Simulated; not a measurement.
## NaCuS2, a known structure type with other elements, at an estimated volume

```xyz
8
Lattice="1.7125 2.9662 0.0000 -3.4250 5.9323 0.0000 -1.7125 0.9887 6.7730" Properties=species:S:1:pos:R:3 pbc="T T T"
Cu    0.0000    0.0000    0.0000
Cu   -1.7125    2.9662    0.0000
Na    0.0000    1.9774    3.3865
Na   -1.7125    4.9436    3.3865
S    -1.7125    2.9662    5.5674
S    -3.4250    5.9323    5.5674
S     0.0000    3.9549    1.2056
S    -1.7125    6.9210    1.2056
```

Method: r2SCAN, collinear spin; PAW, plane waves to 500 eV, 6×3×3 (shifted by 0, 0.5, 0.5 steps) mesh, gaussian occupations (width 0.2372 eV), atoms fixed.

The state carries no moments; the state need not be the lowest.

Q: What does the stress say?

A: The pressure is 5.3 GPa (compression positive), so with the atoms held at these fractions the cell would first expand; the forces are large, so a full relaxation may end otherwise. The principal stresses 3.1, 5.5, 7.3 GPa differ, so its shape would change too.

Q: Is it stable against the elements?

A: -0.41 eV an atom against the elements' usual phases (free molecules for gases, crystals otherwise, with no correction for O₂ or N₂), so it is bound against them; other compounds may still compete. Relaxing would lower it.

Q: Give the Bader charges.

A: Bader charges in e: Na +0.84, Cu +0.78, S -0.81. In the mean Na gives up most and S takes most.

Q: Is there a gap?

A: It is a metal, with about 5.7 states/eV a cell as the mean within 0.25 eV of the Fermi level, mostly S p (68 %) and Cu d (26 %).

Q: Describe some of the short contacts.

A: Cu–S at 2.32 Å: least valence density 0.50 e/Å³ and ELF 0.28 there. Na–S at 2.94 Å: least valence density 0.07 e/Å³ and ELF 0.03 there. Na–Na at 3.42 Å: least valence density 0.02 e/Å³ and ELF 0.03 there, so no covalent bond. Both are smooth PAW fields, read partly inside the augmentation spheres.

Origin: a known structure type with other elements, at an estimated volume, so it need not be a known compound. Caveats: the input typed no starting moments; the k mesh is coarse if the cell is a metal; wide smearing.

Cost: the run behind this (8 atoms in its input) took 2 min (wall time) on one thread (processor not recorded). The program was a development build.
